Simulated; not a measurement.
# Structures of HgAsP$_{4}$: which is lowest?

Plane-wave DFT with scalar-relativistic PAW potentials, cutoff 420 eV, Γ-centred meshes chosen by cell and gap, Gaussian smearing with energies taken to zero width. Every cell was relaxed (cell and atoms) in a run of its own, within the symmetry of its start. Functional: PBE.

Relaxed structures (starts from databases or built by putting these elements on another compound's sites):
A. F-43m, 6 atoms in the computed cell, a = 8.218 Å; sites (symmetry × multiplicity) Hg -43m × 4, P .3m × 16, As -43m × 4; start: built
B. I4_1/amd, 12 atoms in the computed cell, a = 10.941 Å, c = 6.108 Å; sites (symmetry × multiplicity) Hg -4m2 × 4, P .m. × 16, As -4m2 × 4; start: built

Question: Rank them by energy. Could pressure change the order?

Answer:
```tsv
structure	group	E − E(lowest) (meV/atom)	V (Å³/atom)	gap on mesh (eV)
A	F-43m	0.0	23.13	0.00
B	I4_1/amd	225	30.47	0.00
```

A is lowest, 225 meV/atom under B. The lowest is also the densest of these, so pressure wouldn't bring one of the others in at first order. Other structures may lie lower than all of these, and vibrations aren't counted.

Spin-orbit coupling is left out, which matters for the bands of heavy elements.

Of two timed runs behind this (PBE cell relaxation; inputs of 6 to 12 atoms), the shorter took 26 s of wall time and the longer 11 min, on one thread of Intel Xeon at 2.7 GHz. Launch command: `dft run input.yaml --threads 1 --pin off --max-ram 2560MiB --backend cpu --events-out ev --progress --plain --runs-dir out`. The hosts were shared, so the times are rough. The program was a development build.
